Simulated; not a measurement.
**Structures of Si$_{2}$F: which is lowest?**

Plane-wave DFT with scalar-relativistic PAW potentials, cutoff 420 eV, Γ-centred meshes chosen by cell and gap, Gaussian smearing with energies taken to zero width. Every cell was relaxed (cell and atoms) in a run of its own, within the symmetry of its start. Functional: PBE.

Relaxed structures (starts from databases or built by putting these elements on another compound's sites):
A. P6/mmm, 3 atoms in the computed cell, a = 4.155 Å, c = 2.790 Å; sites (symmetry × multiplicity) Si -6m2 × 2, F 6/mmm × 1; start: built
B. P6_3/mmc, 6 atoms in the computed cell, a = 3.902 Å, c = 6.839 Å; sites (symmetry × multiplicity) Si 3m. × 4, F -6m2 × 2; start: built

Rank them by energy. Could pressure change the order?

| structure | group | E − E(lowest) (meV/atom) | V (Å³/atom) | gap on mesh (eV) |
| --- | --- | --- | --- | --- |
| B | P6_3/mmc | 0.0 | 15.03 | 0.00 |
| A | P6/mmm | 74 | 13.91 | 0.00 |

B is lowest, 74 meV/atom under A. A is denser by 1.12 Å³/atom, so pressure favours it: ΔE/ΔV, with ΔE in eV and 1 eV/Å³ = 160.2 GPa, gives about 11 GPa for equal enthalpy if both cells were rigid, a rough figure since the two compress differently. Other structures may lie lower than all of these, and vibrations aren't counted.

Spin polarisation was left out, and a magnetic state may lie lower.

Cost: of two timed runs behind this (PBE cell relaxation; inputs of 3 to 6 atoms), the shorter needed 16 s of wall time and the longer 22 s, on one thread of Intel Xeon 6975P-C (Granite Rapids). Launch command: `dft run input.yaml --threads 1 --pin off --max-ram 2560MiB --backend cpu --events-out ev --progress --plain --runs-dir out`. The hosts were shared, so the times are rough. The program was a development build.
